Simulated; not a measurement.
Theory: DFT PBE, scalar-relativistic, plane waves, PAW. Cutoff 420 eV, Γ-centred meshes of about 0.25 Å⁻¹ or finer for metals and 0.3 Å⁻¹ for insulators (2π included), Gaussian smearing. No spin polarisation.

All energies are static (0 K, no zero-point motion).

Compare these two cells of ZnCd2SeS2, each relaxed at this level.

A.

```xyz
6
Lattice="4.1272 0.0000 0.0000 -2.0636 3.5743 0.0000 0.0000 0.0000 10.2349" Properties=species:S:1:pos:R:3 pbc="T T T"
Zn    0.0000    0.0000    0.0096
Cd    0.0000    2.3828    3.2601
Cd    2.0636    1.1914    7.0223
Se    0.0000    2.3828    5.9210
S     2.0636    1.1914    9.5752
S     0.0000    0.0000    2.3578
```

B.

```xyz
6
Lattice="-2.0688 6.1795 2.9441 2.0688 -6.1795 2.9441 2.0688 6.1795 -2.9441" Properties=species:S:1:pos:R:3 pbc="T T T"
Zn    0.0000    0.0000    5.7959
Cd    0.0000    4.1004    0.0442
Cd    0.0000    8.2586    0.0442
Se    2.0688    0.0000    1.3100
S     2.0688    4.2105    1.5550
S     0.0000    1.9690    4.4992
```

Task: Which is lower in energy, and by how much?

Result: B is lower, by 29 meV/atom. A has space group P3m1 (No. 156), 25.2 Å³/atom and a gap of 0.66 eV on its mesh; B has space group Imm2 (No. 44), 25.1 Å³/atom and a gap of 1.03 eV. In A, Zn has 4 S at 2.35–2.48 Å; Cd on its first site has 3 S at 2.55 Å and 1 Se at 2.66 Å; around Se lie 4 Cd at 2.63–2.66 Å; S on its first site is surrounded by 3 Zn at 2.48 Å and 1 Cd at 2.55 Å; 2 more sites not described. In B, Zn is surrounded by 2 S at 2.36 Å and 2 Se at 2.50 Å; around Cd lie 3 S at 2.56–2.57 Å and 1 Se at 2.67 Å; Se is surrounded by 2 Zn at 2.50 Å and 2 Cd at 2.67 Å; S is surrounded by 1 Zn at 2.36 Å and 3 Cd at 2.56–2.57 Å. Both come from trial cells of a structure search.

Kohn–Sham gaps at this level usually fall short of measured ones. With atoms moved at random, B came back. A had no clear such test and can be a saddle point.

Of two of the runs behind this (PBE cell relaxation; inputs of 6 atoms), the shorter needed 89 s of wall time and the longer 2.8 min, on one thread of Intel Xeon Platinum 8488C (Sapphire Rapids). Launch command: `dft run input.yaml --threads 1 --pin off --max-ram 2560MiB --backend cpu --events-out ev --progress --plain --runs-dir out`. The hosts were shared, and the program was a development build.
